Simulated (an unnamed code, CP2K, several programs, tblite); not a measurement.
Energy against volume for an ordered 4-atom cell of MgGeP₂ on the zincblende lattice (R3m), at fixed shape and fractional coordinates, computed by several methods (PBE and r2SCAN, where shown, with plane waves in the unnamed code); the cell shown is that of r2SCAN. With free coordinates or axes held, a curve is too stiff, and on another method's shape its minimum isn't the method's own volume. It is trigonal, R3m (No. 160); conventional cell a = 3.972 Å, c = 19.825 Å, 22.57 Å³ an atom. Around Mg lie 4 P at 2.43–2.62 Å; around Ge lie 4 P at 2.23–2.48 Å; around P lie 1 Ge at 2.23 Å and 3 Mg at 2.43 Å; around P lie 3 Ge at 2.48 Å and 1 Mg at 2.62 Å. Note: simulated data, non-magnetic, for a generated structure that need not be the stable one. Energies count from each curve's lowest point; fits are third-order Birch-Murnaghan.

```
Mg Ge P
1.0
     1.98599    1.14661    6.60823
    -1.98599    1.14661    6.60823
     0.00000   -2.29323    6.60823
Mg Ge P
1 1 2
Direct
  0.00547 0.00547 0.00547
  0.49182 0.49182 0.49182
  0.37952 0.37952 0.37952
  0.87319 0.87319 0.87319
```

PBE/DZVP (CP2K), on the shape of the cell shown:

| V (Å³/atom) | E (meV/atom) |
| --- | --- |
| 19.863 | 128.45 |
| 21.218 | 52.23 |
| 22.572 | 8.32 |
| 23.926 | 0.00 |
| 25.281 | 17.76 |

The points scatter about the fit by more than 0.3 meV an atom, so no fit is quoted.

light PBE (260 eV and a coarse mesh), on the shape of the cell shown:
```
V (Å³/atom)  E (meV/atom)
     20.766         63.36
     21.669         23.33
     22.572          4.40
     23.475          0.00
     24.378          6.31
     25.281         25.04
```
The points scatter about the fit by more than 0.3 meV an atom, since at so low a cutoff the number of plane waves jumps with the volume, so no fit is quoted.

r2SCAN, on the shape of its own relaxed cell:

| V (Å³/atom) | E (meV/atom) |
| --- | --- |
| 21.218 | 18.49 |
| 21.895 | 4.40 |
| 22.572 | 0.00 |
| 23.249 | 3.94 |
| 23.926 | 15.14 |

V₀ = 22.57 Å³ an atom and B₀ = 66 GPa.

PBE, on the shape of its own relaxed cell:
```csv
V (Å³/atom),E (meV/atom)
21.734,18.55
22.428,4.65
23.122,0.00
23.815,3.26
24.509,13.25
```
V₀ = 23.16 Å³ an atom and B₀ = 60 GPa.

GFN1-xTB (tblite), on the shape of the cell shown, as a cluster of 108 atoms at the zone centre:

| V (Å³/atom) | E (meV/atom) |
| --- | --- |
| 19.863 | 98.13 |
| 21.218 | 24.32 |
| 22.572 | 0.00 |
| 23.926 | 9.14 |
| 25.281 | 45.05 |

V₀ = 22.80 Å³ an atom and B₀ = 66 GPa.

Wall-clock times, where recorded: PBE single point in the unnamed code (11 runs, 4 atoms), 0.76 to 2.6 s each on 2 threads; r2SCAN single point in the unnamed code (5 runs, 4 atoms), 7.2 to 8.2 s each on 2 threads. They ran on Arm Neoverse V2. Each time covers all that its run computed. The hosts were shared, and the unnamed code was a development build.
